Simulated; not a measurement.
## Slab of diamond Si (111), 6 layers

The slab is cut from the diamond crystal, the stable phase, as relaxed on PAW files (20.17 Å³/atom), with 16 Å of vacuum and a dipole correction:

```yaml
crystal:
  lattice:
    - [3.84963, 0.00000, 0.00000]
    - [-1.92482, 3.33388, 0.00000]
    - [0.00000, 0.00000, 23.07220]
  atoms:
    - { symbol: Si, position: [0.00000, 0.00000, 0.34674] }
    - { symbol: Si, position: [0.33333, 0.66667, 0.38080] }
    - { symbol: Si, position: [0.33333, 0.66667, 0.48297] }
    - { symbol: Si, position: [0.66667, 0.33333, 0.51703] }
    - { symbol: Si, position: [0.66667, 0.33333, 0.61920] }
    - { symbol: Si, position: [0.00000, 0.00000, 0.65326] }
```

Computed with an electronic-structure code; functional r²SCAN, scalar-relativistic. Settings: a Γ-centred 9×9×1 k mesh, Fermi–Dirac smearing of 0.02 eV, no spin polarisation. Methods: LAPW: all electrons, basis error target 1 meV/atom; PAW: frozen-core files, cutoff 500 eV.

The bulk energy comes from a cell in the slab's orientation on a 9×9×4 mesh. The surface energy is (E(slab) − N·E(bulk))/2A at zero smearing, the mean of both faces; thin slabs carry quantum-size effects.

The PAW files were made under PBE. Real surfaces of this kind reconstruct, which a 1×1 cell forbids.

Question: As cut, the LAPW slab lies 2.775 eV above 6 atoms of bulk. What surface energy is that?

Answer: Over two faces of 12.83 Å² it is 108.1 meV/Å², and times 16.02 J/m² per eV/Å² that gives γ = 1.732 J/m².

| method | γ as cut (J/m²) | γ relaxed (J/m²) | Φ as cut (eV) | Φ relaxed (eV) |
| --- | --- | --- | --- | --- |
| LAPW | 1.732 | 1.676 | 5.00 | 4.93 |
| PAW | 1.732 | 1.676 | 5.00 | 4.93 |

Question: How do the spacings between the planes relax?

Answer: From the bottom face up: d12 -15.1 % of 0.786 Å, d23 +3.0 % of 2.357 Å, d34 -3.5 % of 0.786 Å, d45 +3.0 % of 2.357 Å, d56 -15.1 % of 0.786 Å.

Question: A field of 0.3 V/Å is applied along the normal, atoms held. What follows?

Answer: LAPW finds an induced dipole of 0.2149 e·Å a cell (PAW 0.2149), that is 10.10 Å for 4πα over the area, against 6.95 Å between the outer atoms.

Question: A 2p core hole is made on one atom of each kind in every 1×1 cell (PAW hole dataset, neutral cell, valence without spin). What does it cost by layer?

Answer: layer 1 100.35 eV, layer 2 101.19 eV, layer 3 101.12 eV. Shifts between layers mean more than the absolute values, and a whole layer of holes screens otherwise than one hole.

Cost: 9 timed runs behind this (inputs of 6 atoms) took 10 to 93 s of wall time each (median 43 s), on 2 threads of Arm Neoverse V1. Launch command: `dft run input.yaml --threads 2 --pin off --max-ram 4096MiB --backend cpu --events-out ev --progress --plain --runs-dir out`. The hosts were shared, so the times are rough. The program was a development build.
